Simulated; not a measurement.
# ⁷³Ge nuclear quadrupole resonance in ThGeO₄ under strain

Cell: a measured structure from the Crystallography Open Database (COD), relaxed with PBE at fixed cell and then changed (equal xy, yz and zx engineering shear strains of -1 %).

```xyz
12
Lattice="-3.6494 3.6167 3.2695 3.6167 -3.6494 3.2695 3.6133 3.6133 -3.3056" Properties=species:S:1:pos:R:3 pbc="T T T"
Th    0.0000    0.0000    0.0000
Th   -0.0262    3.6068    1.6167
Ge   -0.0163   -0.0163    3.2695
Ge    3.6068   -0.0262    1.6167
O    -0.0171    1.3159    2.0968
O     2.2862   -0.0138    0.4573
O     3.6094    2.2763   -1.1956
O     4.9391   -0.0271    0.4440
O     3.6076   -1.3585    2.7894
O     2.2646    3.5977    1.1365
O     3.5944    1.2944    2.7761
O     1.3043   -0.0288    4.4289
```

Atom numbers follow the list; atoms alike are taken as one site, whose name carries the number of the first.

Level of theory: DFT, PBE, plane waves and PAW, scalar-relativistic, 420 eV cutoff, Γ-centred 5×5×4 k-points, Fermi–Dirac smearing 0.02 eV.

⁷³Ge: I = 9/2, Q = -196.0 mb (year-2017 value). Static lattice, zero field.

Q: Predict the zero-field ⁷³Ge lines of each site.

A: For I = 9/2 and η = 0 the lines are |C_Q|/24 times 1, 2, 3 and 4; η shifts the lowest up most.

```json
{"site": "Ge", "atoms": "3, 4", "V_zz (10²¹ V/m²)": "-5.49", "C_Q (MHz)": "26.0", "η": "0.09", "line frequencies (MHz)": "1.16, 2.15, 3.25, 4.33"}
```

At this changed cell the PBE pressure is 5 GPa. The atoms aren't relaxed in the changed cell (largest force 0.3 eV/Å).

The run behind this (12 atoms in its input) took 37 s of wall time on one thread of Arm Neoverse V1. The command was `dft run input.yaml --threads 1 --pin off --max-ram 3072MiB --backend cpu --events-out ev --progress --plain --runs-dir out`. The host was shared, and the program was a development build.
